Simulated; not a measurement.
Theory: DFT PBE, scalar-relativistic, plane waves, PAW. Settings: cutoff 420 eV, Γ-centred meshes spaced at most about 0.3 Å⁻¹, and about 0.25 Å⁻¹ or finer for metals (2π included), Gaussian smearing. No spin polarisation.

All energies are static (0 K, no zero-point motion).

Two relaxed structures of Sc₃BN₂:

1.

```
CELL_PARAMETERS angstrom
4.84700 0.00000 0.00000
0.00000 4.84700 0.00000
0.00000 0.00000 4.27435
ATOMIC_POSITIONS crystal
Sc 0.50000 0.00000 0.50000
Sc 0.00000 0.50000 0.50000
Sc 0.00000 0.00000 0.00000
B 0.00000 0.00000 0.50000
N 0.50000 0.00000 0.00000
N 0.00000 0.50000 0.00000
```

2.

```
CELL_PARAMETERS angstrom
5.82109 0.00000 0.00000
-2.91054 5.04121 0.00000
0.00000 0.00000 2.88549
ATOMIC_POSITIONS crystal
Sc 0.50000 0.00000 0.50000
Sc 0.50000 0.50000 0.50000
Sc 0.00000 0.50000 0.50000
B 0.00000 0.00000 0.00000
N 0.33333 0.66667 0.00000
N 0.66667 0.33333 0.00000
```

Question: Which is lower in energy, and by how much?

Answer: Cell 2 is lower, by 291 meV/atom. Cell 1 has space group P4/mmm (No. 123), 16.7 Å³/atom and no gap on its mesh; cell 2 has space group P6/mmm (No. 191), 14.1 Å³/atom and no gap. Counting B or N atoms around Sc (for each partner element, those within 1.25 times its shortest distance or 1.15 times the sum of covalent radii, where it is the nearest in units of that sum or under 1.3; a plus sign parts groups by distance over the sum of covalent radii; a slash parts the counts of unlike sites), cell 1 has Sc 4/2+4 and cell 2 has Sc 4+4. The denser one is the lower, and pressure would at first widen the difference. Both come from invented guesses.

Cells relaxed within their symmetry can be saddle points.
